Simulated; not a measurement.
input.yaml

```yaml
crystal:
  lattice:
    - [5.5341650381, 0.0, 0.0]
    - [0.0, 5.5341650381, 0.0]
    - [0.0, 0.0, 5.5341650381]
  atoms:
    - { symbol: Li, position: [1.0, 1.0, 0.0] }
    - { symbol: Li, position: [0.5, 0.5, 0.5] }
    - { symbol: Li, position: [0.25, 1.0, 0.5] }
    - { symbol: Li, position: [0.75, 1.0, 0.5] }
    - { symbol: Li, position: [0.5, 0.25, 0.0] }
    - { symbol: Li, position: [0.5, 0.75, 0.0] }
    - { symbol: Li, position: [0.0, 0.5, 0.25] }
    - { symbol: Li, position: [0.0, 0.5, 0.75] }
hamiltonian:
  xc: revpbe
  pseudopotentials:
    kind: paw
    paw:
      Li: "pseudopotentials/Li.paw"
basis:
  ecutwfc: 420
  fft_grid_basis: typed
kpoints:
  mp_grid: { grid: [6, 6, 6], shift: [0, 0, 0] }
magnetization:
  spin_polarized: false
scf:
  occupations: { method: fermi_dirac, width: 0.1 }
```

and its output:

```
Engine: dft, aarch64-unknown-linux-gnu
Pseudopotentials: kind: paw
Pseudopotential: Li, paw, valence charge 3, recommended cutoff 420 eV (normal) 
Functional definition: revPBE
  parameter kappa = 1.245
  parameter beta = 0.06672455060314922
  exchange = pbe_x(kappa = kappa, mu = beta*pi^2/3)
  correlation = pbe_c(beta = beta)
Crystal: 8 atoms, lattice volume = 169.495 Å³
Basis set: ecut = 420 eV, 3287 PW (Γ)
Bands: 20, of which v1, the nominal top of the filled ones, is band 12 counted from 1 (11 counted from 0)
Symmetry: 48 space group operations
Space group: Pm-3n (ITA 223), of the structure as read, at distance tolerance 5.5e-5 Å
k-points: 20 of 216
Non-local potential: Li, projectors of the file, l = 0: 3, l = 1: 2, l = 2: 1
PAW form: soft (Blöchl's): semilocal exchange-correlation on the pseudo side does not see the compensation charge
PAW one-centre angular grid: Li, 110 points (default); XC on 64 Gauss nodes
Initial density: superposition of atomic densities (neutral atoms: chi_scale 0, normalization atom), corrected by the library's trained network
Initial wavefunctions: pseudopotential atomic-orbital guess
Functional: x = revpbe(κ = 1.245, μ = 0.2195149727645171), c = pbe(β = 0.06672455060314922)
SCF iter   1: F=—  HF=-1642.008075 eV  |F-HF|=—  |Δ(HF+E_count)|=         —  Δρ=1.34e-3  dr2=2.37e-3  ethr=1.77e-3  ⟨swp⟩=5.4  Hψ=1831  notcnv=0
SCF iter   2: F=—  HF=-1642.005696 eV  |F-HF|=—  |Δ(HF+E_count)|=   2.38e-3  Δρ=7.41e-4  dr2=1.04e-3  ethr=9.86e-6  ⟨swp⟩=2.2  Hψ=748  notcnv=0
SCF iter   3: F=—  HF=-1642.005442 eV  |F-HF|=—  |Δ(HF+E_count)|=   2.54e-4  Δρ=2.14e-4  dr2=1.53e-4  ethr=4.34e-6  ⟨swp⟩=2.0  Hψ=635  notcnv=0
SCF iter   4: F=—  HF=-1642.005449 eV  |F-HF|=—  |Δ(HF+E_count)|=   6.09e-6  Δρ=2.11e-5  dr2=8.20e-7  ethr=6.38e-7  ⟨swp⟩=1.1  Hψ=415  notcnv=0
SCF iter   5: F=—  HF=-1642.005447 eV  |F-HF|=—  |Δ(HF+E_count)|=   1.21e-6  Δρ=5.33e-6  dr2=7.65e-8  ethr=3.42e-9  ⟨swp⟩=2.0  Hψ=503  notcnv=0
SCF iter   6: F=-1642.005447 eV  HF=-1642.005447 eV  |F-HF|=1.35e-9  |Δ(HF+E_count)|=   2.15e-9  Δρ=1.13e-6  dr2=4.45e-9  ethr=3.19e-10  ⟨swp⟩=1.0  Hψ=985  notcnv=0
SCF 1 converged in 6 iterations: F = -1642.005447 eV  dr2 = 4.45e-9
SCF converged after 6 iterations
Free energy (F): -1642.005447 eV
Harris-Foulkes:  -1642.005447 eV  (|F-HF|=1.35e-9)
Internal energy: -1641.876236 eV  (E = F + TS)
E sigma→0 (E₀):  -1641.940842 eV
Entropy (-TS):   -0.129211 eV (-16.151 meV/atom)
Fermi energy:    0.955846 eV
--- Per-component energies (eV) ---
  E_band       = -735.987563
  E_kinetic    = 168.531193
  E_local      = -1070.244376  (includes V_loc(G=0)·N_el)
  E_nonlocal   = -266.348186
  E_hartree    = 318.287023
  E_xc         = -80.606032
  E_vxc        = -103.088385  (∫ρ·V_xc dr)
  E_paw        = -171.631367  (= ΣΔE_a)
  E_vpaw       = -101.411518  (= ΣTr[D̂ρ^β])
  E_aug_tail   = 0.000157  (compensation charges beyond the density's cutoff)
  E_ewald      = -539.864648
  E_smearing   = -0.129211  (= −TS)
  E_closure    = -0.000000  (closes the sum)
  Σ components = -1642.005447   (vs F -1642.005447, Δ=0.00e0)
```

Command:

```sh
dft run input.yaml --threads 4 --pin off --max-ram 8192MiB --backend cpu --events-out ev --progress --plain --runs-dir out
```

On 4 threads of Arm Neoverse V2 (shared host) this took about 0.72 s of wall time and 2.5 s of CPU time, with 0.41 GiB at the peak.
